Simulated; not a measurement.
Elements on the sites of an ideal bcc lattice, at a guessed lattice constant:

```
Al Rh
1.0
     6.24880    0.00000    0.00000
     0.00000    6.24880    0.00000
     0.00000    0.00000    6.24880
Al Rh
8 8
Direct
  0.00000 0.50000 0.00000
  0.50000 0.00000 0.50000
  0.75000 0.25000 0.25000
  0.00000 0.50000 0.50000
  0.25000 0.75000 0.25000
  0.50000 0.50000 0.50000
  0.75000 0.75000 0.25000
  0.25000 0.75000 0.75000
  0.00000 0.00000 0.00000
  0.50000 0.00000 0.00000
  0.00000 0.00000 0.50000
  0.25000 0.25000 0.25000
  0.50000 0.50000 0.00000
  0.25000 0.25000 0.75000
  0.75000 0.25000 0.75000
  0.75000 0.75000 0.75000
```

Cell and atoms were relaxed without symmetry on coarser meshes and computed once more. Level of theory: DFT PBE, scalar-relativistic, plane waves, PAW.

Cutoff 420 eV; k points 5×6×6 on the computed 16-atom cell (Γ-centred); Gaussian smearing, width 0.10 eV; no spin polarisation.

The relaxation ran on 2×2×2 (shifted) and then 4×4×4 k points with a smearing of 0.1 eV, from sites shaken by 0.02 Å.

What does the relaxation give?

A volume of 14.26 Å³/atom and no gap on the mesh. It lies 0.68 eV/atom below the elements' standard states (static lattices, no corrections for gases). The atoms leave their sites by 0.36 Å (root mean square) and 0.46 Å at most, and the cell stretches by up to 3.7 % at fixed volume.

```
CELL_PARAMETERS angstrom
6.32280 0.06327 -0.02500
0.06462 5.94379 -0.06822
-0.02643 -0.06755 6.07372
ATOMIC_POSITIONS crystal
Al 0.94763 0.50403 0.96256
Al 0.44790 0.03059 0.48711
Al 0.80539 0.21706 0.26350
Al 0.01132 0.51315 0.53364
Al 0.24195 0.73449 0.21698
Al 0.49988 0.47261 0.47975
Al 0.75343 0.77505 0.27086
Al 0.30566 0.74361 0.78805
Rh 0.99648 0.94674 0.98112
Rh 0.50913 0.01449 0.05708
Rh 0.05294 0.94807 0.51065
Rh 0.20035 0.29959 0.23997
Rh 0.55294 0.49303 0.05457
Rh 0.25683 0.30093 0.76949
Rh 0.74414 0.23315 0.69355
Rh 0.70036 0.75463 0.69605
```

Cost: 2 runs of about 7.9 core-minutes in all (earlier runs that led there not counted), on Arm Neoverse V1 (shared hosts).